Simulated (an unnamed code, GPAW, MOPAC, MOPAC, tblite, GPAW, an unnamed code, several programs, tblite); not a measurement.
**HfSeS (a single layer): cheap methods against density-functional theory**

Aim: run HfSeS as a single layer in vacuum through methods of unlike cost and see what each gets.

Computed with MOPAC, tblite, GPAW, the unnamed code (versions at each run) (no spin polarisation, static lattice; gaps from single points on the cell relaxed beforehand with r²SCAN, unless a step's input says otherwise).

## (1) The structure to begin with

Symmetry: P3m1, No. 156, trigonal system. Conventional cell: a = 3.605 Å, b = 3.605 Å, c = 31.127 Å, α = 90.00°, β = 90.00°, γ = 120.00°. Hf (site symmetry 3m) has 3 S at 2.56 Å and 3 Se at 2.70 Å as nearest neighbours. S (site symmetry 3m) has 3 Hf at 2.56 Å as nearest neighbours. Se (site symmetry 3m) is surrounded by 3 Hf at 2.70 Å.

Coordinates:

```cif
data_structure
_symmetry_space_group_name_H-M 'P 1'
_symmetry_Int_Tables_number 1
_cell_length_a 3.6046
_cell_length_b 3.6046
_cell_length_c 31.1270
_cell_angle_alpha 90.000
_cell_angle_beta 90.000
_cell_angle_gamma 120.000
_cell_volume 350.26
loop_
_atom_site_label
_atom_site_type_symbol
_atom_site_fract_x
_atom_site_fract_y
_atom_site_fract_z
_atom_site_occupancy
Hf1 Hf 0.33333 0.66667 0.29148 1
S1 S 0.66667 0.33333 0.33959 1
Se1 Se 0.66667 0.33333 0.23634 1
```

The cell holds a single layer (2H monolayer (Janus)) with vacuum along c; the form is built, and need not be the compound's stable one.

## (2) PM6 (semi-empirical, MOPAC 23.2.5)

The gap of PM6 and PM7 is a difference of Hartree-Fock-like orbital energies, with no screening; it often comes out too large, and it hangs on the parameters.

run.mop reads:

```
PM6 1SCF GRADIENTS AUX(PRECISION=6) THREADS=1
crystal as a cluster of 3x3x1 conventional cells

Hf 0.000000 1 2.081127 1 9.072962 1
S 1.802309 1 1.040563 1 10.570392 1
Se 1.802309 1 1.040563 1 7.356646 1
Hf -1.802309 1 5.202817 1 9.072962 1
S 0.000000 1 4.162254 1 10.570392 1
Se 0.000000 1 4.162254 1 7.356646 1
Hf -3.604618 1 8.324508 1 9.072962 1
S -1.802309 1 7.283944 1 10.570392 1
Se -1.802309 1 7.283944 1 7.356646 1
Hf 3.604618 1 2.081127 1 9.072962 1
S 5.406926 1 1.040563 1 10.570392 1
Se 5.406926 1 1.040563 1 7.356646 1
Hf 1.802309 1 5.202817 1 9.072962 1
S 3.604618 1 4.162254 1 10.570392 1
Se 3.604618 1 4.162254 1 7.356646 1
Hf 0.000000 1 8.324508 1 9.072962 1
S 1.802309 1 7.283944 1 10.570392 1
Se 1.802309 1 7.283944 1 7.356646 1
Hf 7.209235 1 2.081127 1 9.072962 1
S 9.011544 1 1.040563 1 10.570392 1
Se 9.011544 1 1.040563 1 7.356646 1
Hf 5.406926 1 5.202817 1 9.072962 1
S 7.209235 1 4.162254 1 10.570392 1
Se 7.209235 1 4.162254 1 7.356646 1
Hf 3.604618 1 8.324508 1 9.072962 1
S 5.406926 1 7.283944 1 10.570392 1
Se 5.406926 1 7.283944 1 7.356646 1
Tv 10.813853 1 -0.000000 1 0.000000 1
Tv -5.406926 1 9.365071 1 0.000000 1
```

Launch:

```
> mopac run.mop
```

What it wrote (excerpt; [...] marks lines left out):

```text
[...]
           Empirical Formula: Hf9 S9 Se9  =    27 atoms
[...]
     SCF FIELD WAS ACHIEVED
[...]
                                                       MOPAC v23.2.5 Linux
          FINAL HEAT OF FORMATION =      -4662.98470 KCAL/MOL =  -19509.92798 KJ/MOL
          GRADIENT NORM           =       1418.43590          =       272.97813 PER ATOM
          IONIZATION POTENTIAL    =          9.092851 EV
          HOMO LUMO ENERGIES (EV) =         -9.093 -5.925
          NO. OF FILLED LEVELS    =         72
          MOLECULAR WEIGHT        =       2605.5900         POINT GROUP:  Cs
          SCF CALCULATIONS        =          1
[...]
                             CARTESIAN COORDINATES
   1   Hf        0.000000000     2.081127000     9.072962000
   2    S        1.802309000     1.040563000    10.570392000
   3   Se        1.802309000     1.040563000     7.356646000
   4   Hf       -1.802309000     5.202817000     9.072962000
   5    S        0.000000000     4.162254000    10.570392000
   6   Se        0.000000000     4.162254000     7.356646000
   7   Hf       -3.604618000     8.324508000     9.072962000
   8    S       -1.802309000     7.283944000    10.570392000
   9   Se       -1.802309000     7.283944000     7.356646000
  10   Hf        3.604618000     2.081127000     9.072962000
  11    S        5.406926000     1.040563000    10.570392000
  12   Se        5.406926000     1.040563000     7.356646000
  13   Hf        1.802309000     5.202817000     9.072962000
[...]
              NET ATOMIC CHARGES AND DIPOLE CONTRIBUTIONS
  ATOM NO.   TYPE          CHARGE      No. of ELECS.   s-Pop       p-Pop       d-Pop
    1         Hf          -1.926254        5.9263     0.86273     1.24924     3.81428
    2          S           1.060546        4.9395     1.62881     3.26642     0.04422
    3         Se           0.865249        5.1348     1.89075     3.24400
    4         Hf          -1.927443        5.9274     0.86468     1.24929     3.81347
    5          S           1.061791        4.9382     1.62848     3.26546     0.04428
    6         Se           0.865398        5.1346     1.89060     3.24400
    7         Hf          -1.925890        5.9259     0.86422     1.24932     3.81235
    8          S           1.061611        4.9384     1.62857     3.26558     0.04424
    9         Se           0.865511        5.1345     1.89069     3.24380
   10         Hf          -1.925473        5.9255     0.86395     1.24944     3.81209
   11          S           1.060794        4.9392     1.62902     3.26595     0.04424
   12         Se           0.864705        5.1353     1.89090     3.24440
[...]
 * JOB ENDED NORMALLY *
[...]
```

Gap 3.17 eV. The 27 atoms of the cluster fold only a few k-points onto the zone centre, so gap and energy may not be converged in the cluster's size. The state is unphysical (charges of S +1.06, Se +0.87, Hf -1.93; a heat of formation of -173 kcal/mol an atom), so these numbers say nothing of the crystal.

## (3) PM7 (semi-empirical, MOPAC 23.2.5)

run.mop reads:

```
PM7 1SCF GRADIENTS AUX(PRECISION=6) THREADS=1
crystal as a cluster of 3x3x1 conventional cells

Hf 0.000000 1 2.081127 1 9.072962 1
S 1.802309 1 1.040563 1 10.570392 1
Se 1.802309 1 1.040563 1 7.356646 1
Hf -1.802309 1 5.202817 1 9.072962 1
S 0.000000 1 4.162254 1 10.570392 1
Se 0.000000 1 4.162254 1 7.356646 1
Hf -3.604618 1 8.324508 1 9.072962 1
S -1.802309 1 7.283944 1 10.570392 1
Se -1.802309 1 7.283944 1 7.356646 1
Hf 3.604618 1 2.081127 1 9.072962 1
S 5.406926 1 1.040563 1 10.570392 1
Se 5.406926 1 1.040563 1 7.356646 1
Hf 1.802309 1 5.202817 1 9.072962 1
S 3.604618 1 4.162254 1 10.570392 1
Se 3.604618 1 4.162254 1 7.356646 1
Hf 0.000000 1 8.324508 1 9.072962 1
S 1.802309 1 7.283944 1 10.570392 1
Se 1.802309 1 7.283944 1 7.356646 1
Hf 7.209235 1 2.081127 1 9.072962 1
S 9.011544 1 1.040563 1 10.570392 1
Se 9.011544 1 1.040563 1 7.356646 1
Hf 5.406926 1 5.202817 1 9.072962 1
S 7.209235 1 4.162254 1 10.570392 1
Se 7.209235 1 4.162254 1 7.356646 1
Hf 3.604618 1 8.324508 1 9.072962 1
S 5.406926 1 7.283944 1 10.570392 1
Se 5.406926 1 7.283944 1 7.356646 1
Tv 10.813853 1 -0.000000 1 0.000000 1
Tv -5.406926 1 9.365071 1 0.000000 1
```

Launch:

```
> mopac run.mop
```

What it wrote (excerpt; [...] marks lines left out):

```text
[...]
           Empirical Formula: Hf9 S9 Se9  =    27 atoms
[...]
     SCF FIELD WAS ACHIEVED
[...]
                                                       MOPAC v23.2.5 Linux
          FINAL HEAT OF FORMATION =       5955.78093 KCAL/MOL =   24918.98741 KJ/MOL
          GRADIENT NORM           =       7692.84789          =       1480.48933 PER ATOM
          IONIZATION POTENTIAL    =          9.729302 EV
          HOMO LUMO ENERGIES (EV) =         -9.729 -4.612
          NO. OF FILLED LEVELS    =         72
          MOLECULAR WEIGHT        =       2605.5900         POINT GROUP:  Cs
          SCF CALCULATIONS        =          1
[...]
              NET ATOMIC CHARGES AND DIPOLE CONTRIBUTIONS
  ATOM NO.   TYPE          CHARGE      No. of ELECS.   s-Pop       p-Pop       d-Pop
    1         Hf           0.362940        3.6371     0.93367     0.13525     2.56815
    2          S          -0.209827        6.2098     1.88046     4.25087     0.07850
    3         Se          -0.153626        6.1536     1.94249     4.21114
    4         Hf           0.362872        3.6371     0.93371     0.13525     2.56817
    5          S          -0.209795        6.2098     1.88045     4.25084     0.07850
    6         Se          -0.153243        6.1532     1.94248     4.21077
    7         Hf           0.363016        3.6370     0.93363     0.13526     2.56809
    8          S          -0.209790        6.2098     1.88045     4.25084     0.07850
    9         Se          -0.152907        6.1529     1.94248     4.21043
   10         Hf           0.362902        3.6371     0.93376     0.13525     2.56808
   11          S          -0.209654        6.2097     1.88044     4.25072     0.07850
   12         Se          -0.152260        6.1523     1.94247     4.20979
[...]
 * JOB ENDED NORMALLY *
[...]
```

Gap 5.12 eV. The 27 atoms of the cluster fold only a few k-points onto the zone centre, so gap and energy may not be converged in the cluster's size. The state is unphysical (a heat of formation of +221 kcal/mol an atom), so these numbers say nothing of the crystal.

## (4) GFN1-xTB (tight binding, tblite 0.8.0)

run.py reads:

```python
import json
from ase import Atoms
from ase.build import make_supercell
from ase.units import Bohr, GPa, Hartree
from tblite.interface import Calculator

atoms = Atoms(['Hf', 'S', 'Se'],
              cell=[[3.60461764, 0.0, 0.0], [-1.80230882, 3.12169044, 0.0], [0.0, 0.0, 31.12698764]],
              scaled_positions=[[0.333333333, 0.666666667, 0.291482159], [0.666666667, 0.333333333, 0.339589302], [0.666666667, 0.333333333, 0.236343026]],
              pbc=True)
cluster = make_supercell(atoms, [[3, 0, 0], [0, 3, 0], [0, 0, 1]])
calc = Calculator('GFN1-xTB', cluster.numbers, cluster.positions / Bohr, lattice=cluster.cell[:] / Bohr, periodic=cluster.pbc)
calc.set('temperature', 0.02 / Hartree)
calc.set('max-iter', 150)
res = calc.singlepoint()
levels = res.get('orbital-energies') * Hartree
nv = round(res.get('orbital-occupations').sum() / 2)
cells = len(cluster) // len(atoms)
out = {'energy_per_cell': res.get('energy') * Hartree / cells, 'homo': levels[nv - 1], 'lumo': levels[nv],
       'stress': (-res.get('virial') * Hartree / cluster.get_volume() / GPa).tolist(), 'charges': res.get('charges')[:len(atoms)].tolist(), 'electrons': 2 * nv / cells}
json.dump(out, open('results.json', 'w'))
for key, value in out.items():
    print(key, value)
```

Launch:

```
> python run.py
```

What it wrote:

```text
------------------------------------------------------------
  cycle        total energy    energy error   density error
------------------------------------------------------------
      1     -67.71077329965  -6.7733476E+01   1.1435924E+00
      2     -59.02166977592   8.6891035E+00   1.5536453E+00
      3     -71.06807840975  -1.2046409E+01   7.0927475E-01
      4     -73.99075653686  -2.9226781E+00   3.3614060E-01
      5     -74.33476655482  -3.4401002E-01   1.5931597E-01
      6     -74.31643793486   1.8328620E-02   1.7006314E-01
      7     -74.70719993025  -3.9076200E-01   9.1216768E-02
      8     -74.76073400564  -5.3534075E-02   1.9682766E-02
      9     -74.76156531713  -8.3131148E-04   8.8701763E-03
     10     -74.76229840941  -7.3309229E-04   6.4770069E-03
     11     -74.76267651706  -3.7810764E-04   4.0651108E-03
     12     -74.76286391929  -1.8740223E-04   8.6406463E-05
     13     -74.76286389760   2.1685935E-08   8.0680293E-05
     14     -74.76286393990  -4.2294133E-08   5.6731519E-05
     15     -74.76286397567  -3.5772302E-08   1.3335639E-05
------------------------------------------------------------

energy_per_cell -226.04457243657282
homo -10.599765895521307
lumo -9.488674461889621
stress [[0.7654137632431384, -4.8720476999779635e-06, 1.0379436338257423e-08], [-4.872047700054044e-06, 0.7654081665745275, -4.9741635995365055e-09], [1.0379436333335046e-08, -4.97416366356544e-09, -0.7738385242706715]]
charges [0.8696637230740032, -0.489263661385233, -0.3803999855912318]
electrons 16.0
```

Gap 1.11 eV. The 27 atoms of the cluster fold only a few k-points onto the zone centre, so gap and energy may not be converged in the cluster's size.

## (5) GFN2-xTB (tight binding, tblite 0.8.0)

run.py reads:

```python
import json
from ase import Atoms
from ase.build import make_supercell
from ase.units import Bohr, GPa, Hartree
from tblite.interface import Calculator

atoms = Atoms(['Hf', 'S', 'Se'],
              cell=[[3.60461764, 0.0, 0.0], [-1.80230882, 3.12169044, 0.0], [0.0, 0.0, 31.12698764]],
              scaled_positions=[[0.333333333, 0.666666667, 0.291482159], [0.666666667, 0.333333333, 0.339589302], [0.666666667, 0.333333333, 0.236343026]],
              pbc=True)
cluster = make_supercell(atoms, [[3, 0, 0], [0, 3, 0], [0, 0, 1]])
calc = Calculator('GFN2-xTB', cluster.numbers, cluster.positions / Bohr, lattice=cluster.cell[:] / Bohr, periodic=cluster.pbc)
calc.set('temperature', 0.02 / Hartree)
calc.set('max-iter', 150)
res = calc.singlepoint()
levels = res.get('orbital-energies') * Hartree
nv = round(res.get('orbital-occupations').sum() / 2)
cells = len(cluster) // len(atoms)
out = {'energy_per_cell': res.get('energy') * Hartree / cells, 'homo': levels[nv - 1], 'lumo': levels[nv],
       'stress': (-res.get('virial') * Hartree / cluster.get_volume() / GPa).tolist(), 'charges': res.get('charges')[:len(atoms)].tolist(), 'electrons': 2 * nv / cells}
json.dump(out, open('results.json', 'w'))
for key, value in out.items():
    print(key, value)
```

Launch:

```
> python run.py
```

What it wrote:

```text
------------------------------------------------------------
  cycle        total energy    energy error   density error
------------------------------------------------------------
      1     -66.51080466978  -6.6631022E+01   8.4314788E-01
      2      1.644694649173   6.8155499E+01   1.6454620E+00
      3     -69.35598662417  -7.1000681E+01   6.6939611E-01
      4     -71.15818910287  -1.8022025E+00   2.7753633E-01
      5     -71.60348865100  -4.4529955E-01   2.1773566E-01
      6     -71.81097623102  -2.0748758E-01   1.8137928E-01
      7     -71.90439805588  -9.3421825E-02   1.5437050E-01
      8     -72.06889953610  -1.6450148E-01   1.3146771E-01
      9     -72.18259556783  -1.1369603E-01   9.1551747E-02
     10     -72.21846060174  -3.5865034E-02   7.5028440E-02
     11     -72.28213835825  -6.3677757E-02   3.1273316E-02
     12     -72.29003524492  -7.8968867E-03   2.0686485E-02
     13     -72.29650718319  -6.4719383E-03   3.2952560E-03
     14     -72.29651023294  -3.0497525E-06   3.7887088E-03
     15     -72.29661745018  -1.0721724E-04   2.2747788E-03
     16     -72.29667275076  -5.5300576E-05   1.1341024E-03
     17     -72.29668668938  -1.3938626E-05   6.1103908E-04
     18     -72.29668984411  -3.1547271E-06   3.8041798E-04
     19     -72.29669125318  -1.4090755E-06   2.0998399E-04
     20     -72.29669061371   6.3947600E-07   3.3292682E-04
     21     -72.29669153538  -9.2167234E-07   1.1707967E-04
     22     -72.29669169480  -1.5941784E-07   3.8315602E-05
     23     -72.29669170573  -1.0931885E-08   1.6850358E-05
------------------------------------------------------------

energy_per_cell -218.58813180992195
homo -13.118125498584726
lumo -12.48335457596617
stress [[1.3091363699659306, 2.589756175567141e-07, -7.04003622619642e-08], [2.58975617557315e-07, 1.3091366940306406, 4.16010011748583e-08], [-7.040036229853062e-08, 4.1601001167402126e-08, -0.37434286784777254]]
charges [0.7547079307524001, -0.4734798664001834, -0.28117107397145874]
electrons 16.0
```

Hardware: 1 thread of Arm Neoverse V2, shared host.

Gap 0.63 eV. The 27 atoms of the cluster fold only a few k-points onto the zone centre, so gap and energy may not be converged in the cluster's size.

## (6) coarse PBE (low cutoff and mesh, the unnamed code)

input.yaml reads:

```yaml
crystal:
  lattice:
    - [3.6046176374, 0.0, 0.0]
    - [-1.8023088187, 3.1216904449, 0.0]
    - [0.0, 0.0, 31.1269876384]
  atoms:
    - { symbol: Hf, position: [0.3333333333, 0.6666666667, 0.2914821589] }
    - { symbol: S, position: [0.6666666667, 0.3333333333, 0.3395893016] }
    - { symbol: Se, position: [0.6666666667, 0.3333333333, 0.2363430261] }
  periodic: [true, true, false]
kpoints:
  mp_grid: { grid: [6, 6, 1] }
  band_path:
    path:
      - [0.0, 0.0, 0.0]
      - [0.5, 0.0, 0.0]
      - [0.3333333333, 0.3333333333, 0.0]
      - [-0.114583, 0.229167, 0.0]
      - [0.0, 0.411458, 0.0]
      - [0.4, 0.0, 0.0]
    npoints: 1
hamiltonian:
  xc: pbe
scf:
  occupations: { method: fermi_dirac, width: 0.02 }
  n_extra_bands: 4
output:
  forces: true
  stress: true
  eigenvalues: true
basis:
  ecutwfc: 260
```

Launch:

```
> dft run input.yaml --threads 2 --pin off --max-ram 2764MiB --backend cpu --events-out ev --progress --plain --runs-dir out
```

What it wrote (excerpt; [...] marks lines left out):

```text
Warning: basis.ecutwfc = 260 eV is below the records' recommended 420 eV, and the density's cutoff is lower with it unless basis.ecutrho_ratio is high enough to keep the records' density cutoff: compare with a run at a higher cutoff
Warning: RAYON_NUM_THREADS=2 ignored (pool sized by the plan → 2); use --threads N
scf.n_extra_bands = 4 over 24 filled bands (N_el = 48.0): the run solves 28 bands
[...]
Pseudopotentials: kind: paw
Pseudopotential: Hf, paw, valence charge 26, recommended cutoff 420 eV (normal), Hf.paw
Pseudopotential: S, paw, valence charge 6, recommended cutoff 420 eV (normal), S.paw
Pseudopotential: Se, paw, valence charge 16, recommended cutoff 420 eV (normal), Se.paw
Functional definition: PBE
[...]
Crystal: 3 atoms, lattice volume = 350.256 Å³
Basis set: ecut = 260 eV, 3357 PW (Γ), exchange–correlation on 40×40×360 points (8 copies of the dense FFT grid, shifted against one another)
Bands: 28, of which v1, the nominal top of the filled ones, is band 24 counted from 1 (23 counted from 0)
Symmetry: 6 space group operations
Space group: P3m1 (ITA 156), of the structure as read, at distance tolerance 7.0e-5 Å
k-points: 7 of 36 (time reversal used)
[...]
SCF iter   1: F=—  HF=-22095.530980 eV  |F-HF|=—  |Δ(HF+E_count)|=         —  Δρ=2.79e-3  dr2=4.93e-2  ethr=1.77e-3  ⟨swp⟩=12.9  Hψ=1211  notcnv=0
[...]
SCF iter   9: F=-22095.344056 eV  HF=-22095.344056 eV  |F-HF|=1.46e-7  |Δ(HF+E_count)|=   1.91e-8  Δρ=3.02e-6  dr2=3.16e-8  ethr=2.08e-10  ⟨swp⟩=9.7  Hψ=1070  notcnv=0
[...]
NSCF: frozen V_eff on 6 k-points
SCF converged after 9 iterations
Free energy (F): -22095.344056 eV
[...]
E sigma→0 (E₀):  -22095.344056 eV
Fermi energy:    -6.110771 eV
[...]
--- Forces (eV/Å), atoms counted from 1 ---
  atom   1  Hf     0.00000000    -0.00000000     0.07420708
  atom   2  S      0.00000000    -0.00000000     0.17990138
  atom   3  Se     0.00000000    -0.00000000    -0.25414310
[...]
--- 2D stress c σ (N/m, compression-positive) ---
        0.390247       0.000000       0.000000
        0.000000       0.390247       0.000000
        0.000000       0.000000       0.000000
  P = ½ c Tr σ = 0.3902 N/m
--- Band table (eV; the first three rows and the last of 7) ---
[...]
```

It took 2.8 s on 2 threads of Arm Neoverse V2, shared host; peak memory 0.4 GiB.

Gap 0.96 eV.

## (7) GLLB-SC (model potential, GPAW 26.7.0)

GLLB-SC adds a derivative discontinuity to the Kohn-Sham gap; it has no energy to relax with.

run.py reads:

```python
import json
from ase import Atoms
from gpaw import GPAW, PW, FermiDirac

atoms = Atoms(['Hf', 'S', 'Se'],
              cell=[[3.60461764, 0.0, 0.0], [-1.80230882, 3.12169044, 0.0], [0.0, 0.0, 31.12698764]],
              scaled_positions=[[0.333333333, 0.666666667, 0.291482159], [0.666666667, 0.333333333, 0.339589302], [0.666666667, 0.333333333, 0.236343026]],
              pbc=True)
calc = GPAW(mode=PW(400), xc='GLLBSC', kpts={'size': (6, 6, 1), 'gamma': True},
            occupations=FermiDirac(0.02), maxiter=100, legacy_gpaw=True, txt='gpaw.txt')
atoms.calc = calc
res = {'energy': atoms.get_potential_energy(force_consistent=True)}
res['electrons'] = calc.get_number_of_electrons()
res['k'] = calc.get_ibz_k_points().tolist()
res['levels'] = [calc.get_eigenvalues(kpt=i).tolist() for i in range(len(res['k']))]
points = [[0.0, 0.0, 0.0], [0.5, 0.0, 0.0], [0.333333, 0.333333, 0.0], [-0.114583, 0.229167, 0.0], [0.0, 0.411458, 0.0], [0.4, 0.0, 0.0]]
bands = calc.fixed_density(kpts=points, symmetry='off', nbands=round(res['electrons']) // 2 + 6, convergence={'bands': -2}, txt='bands.txt')
res['points'] = [bands.get_eigenvalues(kpt=i).tolist() for i in range(len(points))]
homo, lumo = bands.get_homo_lumo()
potential = calc.hamiltonian.xc.response.calculate_discontinuity_potential(homo, lumo)
res['discontinuity'] = bands.hamiltonian.xc.response.calculate_discontinuity(potential)
json.dump(res, open('results.json', 'w'))
print('free energy (eV):', round(res['energy'], 5))
```

Launch:

```
> python run.py
```

What it wrote (excerpt; [...] marks lines left out):

```text
[...]
  mode: {ecut: 400.0,
[...]
    cutoffs:
[...]
  Cutoff energy: 400.000 eV
[...]
  Total Charge: 0.000000
[...]
Number of atoms: 3
[...]
Number of bands in calculation: 19
Number of valence electrons: 24
[...]
iter:   1   -23.285764
[...]
iter:  27   -19.717115c  -7.57c -5.59c
Converged after 27 iterations.
Dipole moment: (-0.300726, 0.173615, 0.017016) |e|*Ang
Energy contributions relative to reference atoms: (reference = -486661.247653)
Kinetic:        +48.150685
Potential:      -48.265787
External:        +0.000000
XC:             -19.691870
Entropy (-ST):   -0.000000
Local:           +0.089858
SIC:             +0.000000
--------------------------
Free energy:    -19.717115
Extrapolated:   -19.717115
GLLBSC response reference energy: -5.87931 eV (from HOMO)
[...]
 Kpt  Band  Eigenvalues  Occupancy
  0    10     -5.87947    2.00000
  0    11     -5.87938    2.00000
  0    12     -2.80269    0.00000
  0    13     -1.49029    0.00000
  1    10     -6.17860    2.00000
  1    11     -6.02704    2.00000
  1    12     -3.44416    0.00000
  1    13     -1.58405    0.00000
Fermi level: -5.32119
Gap: 1.354 eV
Transition (v -> c):
  (s=0, k=0, n=11, [0.00, 0.00, 0.00]) -> (s=0, k=12, n=12, [0.50, 0.50, 0.00])
Direct/indirect transitions are different
Direct gap: 1.690 eV
Transition at: (s=0, k=12, n=11, [0.50, 0.50, 0.00])
free energy (eV): -19.71711
```

Hardware: 1 thread of Arm Neoverse V2, shared host.

Kohn-Sham gap 1.35 eV; with the derivative discontinuity of 0.61 eV the gap is 1.96 eV.

(Part 1 of 2 ends here.)
